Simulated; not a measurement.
Below is a relaxed structure of In2S3. The cell was found from a structure generator's guess, not taken from experiment.

All numbers below come from DFT PBE, scalar-relativistic, plane waves, PAW. Cutoff 420 eV, Γ-centred mesh, Gaussian smearing, no spin polarisation.

```cif
data_structure
_symmetry_space_group_name_H-M 'P 1'
_symmetry_Int_Tables_number 1
_cell_length_a 3.8429
_cell_length_b 3.8429
_cell_length_c 10.6395
_cell_angle_alpha 90.000
_cell_angle_beta 90.000
_cell_angle_gamma 120.000
_cell_volume 136.07
loop_
_atom_site_label
_atom_site_type_symbol
_atom_site_fract_x
_atom_site_fract_y
_atom_site_fract_z
_atom_site_occupancy
In1 In 0.00000 0.00000 0.32973 1
In2 In 0.00000 0.00000 0.67027 1
S1 S 0.66667 0.33333 0.78632 1
S2 S 0.66667 0.33333 0.21368 1
S3 S 0.33333 0.66667 0.50000 1
```

The zero of energy is the elements' standard structures at the same level; no fitted shifts are applied.

Task: What space group does it have?

Result: P-6m2 (No. 187). Conventional cell: a = 3.843 Å, c = 10.639 Å. In has 3 S at 2.54 Å and 3 S at 2.86 Å; S on a site of symmetry 3m is surrounded by 3 In at 2.54 Å; S on a site of symmetry -6m2 has 6 In at 2.86 Å.

Task: What is its formation energy per atom?

Result: −0.519 eV/atom. A negative formation energy is needed for stability but isn't enough: competing phases decide.

Task: Is it a metal?

Result: No, the gap on the 12×12×4 mesh is 1.76 eV.

The last run used a 12×12×4 mesh (in the run's order of axes) for its 5-atom cell and Gaussian smearing of 0.02 eV. No dispersion correction is applied, so the spacing and binding between layers, chains or molecules are poorly described. Kohn–Sham gaps at this level usually fall short of measured ones. The reference form of S is held partly by dispersion forces, which this level lacks. A structure relaxed within its symmetry needn't be a true minimum.

Wall times with 5 atoms in the input, where recorded: PBE single point, 2.3 s; PBE cell relaxation, 21 s. They ran on one thread of Intel Xeon 6975P-C (Granite Rapids). Launch command: `dft run input.yaml --threads 1 --pin off --max-ram 3072MiB --backend cpu --events-out ev --progress --plain --runs-dir out`. Each time covers all that its run computed. The hosts were shared, and the program was a development build.
